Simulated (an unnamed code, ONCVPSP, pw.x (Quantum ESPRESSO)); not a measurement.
From atom to crystal: ONCV potential for boron

| Quantity | Value |
| --- | --- |
| Element | B |
| Generator | ONCVPSP 4.0.1.1 (patched build) |
| Type | optimised norm-conserving Vanderbilt (ONCV) |
| Functional | PBE |
| Relativity | scalar-relativistic |
| Frozen core | [He] |
| Valence charge | 3 |
| Reference configuration | 2s2 2p1 |
| Partial waves | 2s: rc 1.70 bohr, ncon 4, nbas 7, qcut 3.3 1/bohr, 2 projectors, debl 3.2 Ha; 2p: rc 4.00 bohr, ncon 4, nbas 7, qcut 4.1 1/bohr, 3 projectors, debl 3.9 Ha; d scattering state at 0.02 Ha: rc 3.70 bohr, ncon 4, nbas 9, qcut 2.4 1/bohr, 2 projectors, debl 3.7 Ha |
| Local potential | polynomial inside 1.15 bohr (lpopt 5, dvloc0 4 Ha) |
| Core correction | none |

Crystal test: fcc B in pw.x 7.5, no spin, 18³ k-points, Fermi–Dirac smearing 0.01 Ry, cutoffs 90/360 Ry. The reference is all-electron LAPW (unnamed code) with the same functional, mesh and smearing; V0 and B0 come from Birch–Murnaghan fits to the pressures at five volumes. Errors are pseudo minus all-electron; Δ is the rms difference of the E(V) curves that follow from these fits, minima aligned, over ±6 % about the mean V0. Mesh and smearing are coarse, so the numbers serve the comparison and aren't converged zero-temperature values; the lattice is a test structure that the element need not adopt.

| V (Å³/atom) | P all-electron (GPa) | P pseudo (GPa) |
| --- | --- | --- |
| 5.603 | 14.83 | 959.36 |
| 5.751 | 6.76 | 836.55 |
| 5.898 | -0.40 | 702.12 |
| 6.045 | -6.74 | 644.40 |
| 6.193 | -12.37 | 559.87 |

All-electron: a0 = 2.867 Å (V0 = 5.89 Å³/atom), B0 = 270.8 GPa.

Pseudopotential: converged, but broken (pressure over 100 GPa off). The pressure does not cross zero within the volumes sampled, so no fit is given. The largest radius (4.00 bohr) exceeds half the bond length (1.92 bohr), so the spheres overlap, which is one possible source of error among others. A pressure error of this size marks a broken potential; the numbers have no physical meaning.

Task: At the middle volume, how do free energy and pressure move when the wave cutoff is lowered (ecutrho kept at four times it)?

Result:

| cutoff (Ry) | shift of F (meV/atom) | shift of P (GPa) |
| --- | --- | --- |
| 40 | +93.9 | -2.51 |
| 54 | +26.5 | +0.22 |
| 72 | +9.4 | -0.33 |

Input at the middle volume:

```
&control
  calculation='scf', prefix='x', pseudo_dir='./', outdir='./tmp', tstress=.true., disk_io='none'
/
&system
  ibrav=0, nat=1, ntyp=1, ecutwfc=90, ecutrho=360, nbnd=8,
  occupations='smearing', smearing='fd', degauss=0.01
/
&electrons
  conv_thr=1e-09, mixing_beta=0.4, electron_maxstep=70
/
ATOMIC_SPECIES
B 1.0 B.UPF
CELL_PARAMETERS angstrom
  0.00000000 1.43403007 1.43403007
  1.43403007 0.00000000 1.43403007
  1.43403007 1.43403007 0.00000000
ATOMIC_POSITIONS crystal
B 0.0000 0.0000 0.0000
K_POINTS automatic
18 18 18 0 0 0
```

```bash
pw.x < B.scf.in > B.scf.out
```

Lines of the output:

```
Message from routine setup:
     using ibrav=0 with symmetry is DISCOURAGED, use correct ibrav instead
     lattice parameter (alat)  =       3.8324  a.u.
     unit-cell volume          =      39.8017 (a.u.)^3
     number of electrons       =         3.00
     number of Kohn-Sham states=            8
     kinetic-energy cutoff     =      90.0000  Ry
     charge density cutoff     =     360.0000  Ry
     scf convergence threshold =      1.0E-09
     Exchange-correlation= PBE
     number of k points=   195  Fermi-Dirac smearing, width (Ry)=  0.0100
     iteration #  1     ecut=    90.00 Ry     beta= 0.40
     c_bands:  1 eigenvalues not converged
     c_bands:  1 eigenvalues not converged
     c_bands:  1 eigenvalues not converged
     total energy              =      -3.65557405 Ry
     estimated scf accuracy    <       0.00363426 Ry
     iteration #  2     ecut=    90.00 Ry     beta= 0.40
     total energy              =      -3.65666656 Ry
     estimated scf accuracy    <       0.00129730 Ry
     iteration #  3     ecut=    90.00 Ry     beta= 0.40
     total energy              =      -3.65672862 Ry
     estimated scf accuracy    <       0.00000074 Ry
     iteration #  4     ecut=    90.00 Ry     beta= 0.40
     c_bands:  1 eigenvalues not converged
     c_bands:  1 eigenvalues not converged
     c_bands:  1 eigenvalues not converged
     c_bands:  1 eigenvalues not converged
     c_bands:  2 eigenvalues not converged
     [... 8 repeated lines left out ...]
     total energy              =      -3.65673021 Ry
     estimated scf accuracy    <       0.00000016 Ry
     iteration #  5     ecut=    90.00 Ry     beta= 0.40
     [... 3 repeated lines left out ...]
     the Fermi energy is    30.6608 ev
!    total energy              =      -3.65673022 Ry
     estimated scf accuracy    <          9.7E-10 Ry
     smearing contrib. (-TS)   =      -0.00041415 Ry
     The total energy is F=E-TS. E is the sum of the following terms:
     one-electron contribution =       6.13853828 Ry
     hartree contribution      =       0.01280628 Ry
     xc contribution           =      -2.19420776 Ry
     ewald contribution        =      -7.61345288 Ry
     convergence has been achieved in   5 iterations
          total   stress  (Ry/bohr**3)                   (kbar)     P=     7021.25
     Message from routine punch:
     Nothing written, as per user request (disk_io='none')
```

The run at the middle volume (195 k-points, 5 iterations) took about 5.4 s on one core of a shared host (AMD EPYC 9R45 96-Core Processor, 96 threads, 376 GiB, load 27).
